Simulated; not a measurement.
Theory: DFT PBE, scalar-relativistic, plane waves, PAW. All cells share a 420 eV cutoff and Γ-centred k meshes spaced at most about 0.3 Å⁻¹ (2π included). No spin polarisation in the final relaxations.

Temperature and zero-point effects are left out.

Two relaxed structures of Mg₂ZnS₃:

A.

```xyz
6
Lattice="-1.9819 1.9819 8.4381 1.9819 -1.9819 8.4381 1.9819 1.9819 -8.4381" Properties=species:S:1:pos:R:3 pbc="T T T"
Mg    1.9819    0.0000    6.9848
Mg    1.9819    0.0000    1.4533
Zn    0.0000    1.9819    4.2190
S     0.0000    0.0000    0.0000
S     0.0000    0.0000   11.3397
S     0.0000    0.0000    5.5365
```

B.

```xyz
12
Lattice="6.8950 0.0000 0.0000 -3.4475 5.9712 0.0000 0.0000 0.0000 6.4491" Properties=species:S:1:pos:R:3 pbc="T T T"
Mg    1.1611    2.0111    0.0179
Mg   -2.2864    3.9601    0.0179
Mg    4.5727    0.0000    0.0179
Mg    0.0000    0.0000    3.2517
Zn    3.4475    1.9904    3.2546
Zn    0.0000    3.9808    3.2546
S     1.1867    2.0555    2.4935
S    -2.2607    3.9157    2.4935
S     4.5215    0.0000    2.4935
S     3.4475    1.9904    5.6175
S     0.0000    3.9808    5.6175
S     0.0000    0.0000    5.7146
```

Question: Which form is favoured at zero pressure, and by what margin per atom?

Answer: B is lower, by 4 meV/atom. A has Mg and Zn ordered on zinc blende sites, space group I-4m2 (No. 119), 22.1 Å³/atom and a gap of 2.78 eV on its mesh; B has Mg and Zn ordered on wurtzite sites, space group P31m (No. 157), 22.1 Å³/atom and a gap of 2.81 eV. Counting S atoms around Mg and Zn (those within 1.25 times the shortest such distance or 1.15 times the sum of covalent radii), A and B both have Mg 4, Zn 4. Both come from invented guesses.

Kohn–Sham gaps at this level usually fall short of measured ones. With atoms moved at random, P31m came back. Other cells relaxed within their symmetry can be saddle points.

Cost: of two of the runs behind this (PBE cell relaxation; inputs of 6 to 12 atoms), the shorter took 55 s of wall time and the longer 93 s, on one thread of Arm Neoverse V1. Launch command: `dft run input.yaml --threads 1 --pin off --max-ram 2560MiB --backend cpu --events-out ev --progress --plain --runs-dir out`. The hosts were shared with other jobs. The program was a development build.
